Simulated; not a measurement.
Hf2N:

```
Hf N
1.0
     3.08017    0.00000    0.00000
    -1.54008    2.66750    0.00000
     0.00000    0.00000    5.88210
Hf N
2 1
Direct
  0.00000 0.00000 0.74743
  0.00000 0.00000 0.25257
  0.66667 0.33333 0.50000
```

The cell was built by a generator and needn't be a form met in nature.

```yaml
Program: an electronic-structure code
Task: relaxation of cell and atoms
Functional: RPBE
Dispersion: D3(BJ)
Potentials_or_basis: built-in PAW
Cutoff: "420 eV (not typed: the program's choice for these potentials)"
k_mesh: 10 × 10 × 5
Occupations: fermi-dirac, width 0.05 eV
Spin: no spin polarisation
```

At the start: volume 16.11 Å³/atom.

Where does the relaxation end?

It ends after 8 steps and the volume is 13.60 Å³/atom (-15.6 %); space group P-6m2 (No. 187, to 0.05 Å).

The path:
```
step  energy change (eV)  largest force (eV/Å)  volume (Å³)
   1              0.0000                0.0459        48.33
   2             -0.6217                0.7719        41.77
   3             -0.6506                0.4562        40.41
   4             -0.6584                0.0312        40.84
   5             -0.6585                0.0005        40.82
   6             -0.6523                0.0026        40.82
   7             -0.6523                0.0012        40.79
   8             -0.6523                0.0012        40.79
```

Final structure:
```
Hf N
1.0
     2.92281    0.00000    0.00000
    -1.46140    2.53123    0.00000
     0.00000    0.00000    5.51400
Hf N
2 1
Direct
  0.00000 0.00000 0.75699
  0.00000 0.00000 0.24301
  0.66667 0.33333 0.50000
```

Caveat: the volume moved by over 15 %; the plane-wave basis is chosen anew once the cell has moved, so the energies of steps on either side of that aren't comparable; the pressure holds a Pulay correction of +0.3 GPa for the finite cutoff; the PAW data sets come from PBE, with cores solved anew for the run's functional, which leaves a small shift of forces and pressure.

The RPBE+D3(BJ) cell relaxation behind this (3 atoms in its input) took 26 s of wall time on 2 threads of Arm Neoverse V2, with a peak memory of 0.35 GiB. Launch command: `dft run input.yaml --threads 2 --pin off --max-ram 5632MiB --backend cpu --events-out ev --progress --plain --runs-dir out`. The host was shared, so the time is rough. The program was a development build.
